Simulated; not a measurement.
# Two states of NaNiO2

```
CELL_PARAMETERS angstrom
2.95928 0.00000 0.00000
-1.26559 5.18474 0.00000
0.00000 0.00000 9.94361
ATOMIC_POSITIONS crystal
O 0.43713 0.23487 0.16624
O 0.18314 0.80832 0.03364
Ni 0.88809 0.00753 0.10883
Na 0.19035 0.58071 0.23103
```

Single point with r2SCAN. Cutoff 500 eV, PAW datasets, 6×4×1 Γ-centred k mesh, fermi-dirac filling (width 0.1 eV).

State A: no moments (no spin polarisation). State B: Ni3 up (collinear spin).

Q: Compare the two self-consistent states.

A: State B is lower by 92.2 meV an atom at zero smearing; in free energy at this smearing B lies -74.8 meV an atom from A.

```
state  free energy (meV/atom)  largest moment in a small sphere (μB)  net moment (μB/cell)  gap on mesh (eV)  pressure (GPa)  largest force (eV/Å)
    A                    74.8                                   0.00                  0.00             metal            -4.4                  2.99
    B                     0.0                                   0.69                  1.00              0.89            -4.2                  2.97
```

Origin: a slab in vacuum, so it need not be a known compound. Caveats: the exchange-correlation potential is rough where the density is thin; atoms or cell far from equilibrium; gaps of Fe, Co and Ni magnets come out low on these datasets; stress is the mean over slab and vacuum; odd electron count without spin polarisation, so a magnetic state may lie lower; the k mesh is coarse if the cell is a metal.

Cost: of two timed runs behind this (inputs of 4 atoms), the shorter needed 2.1 min of wall time and the longer 3.2 min, on one thread (processor not recorded). The program was a development build.
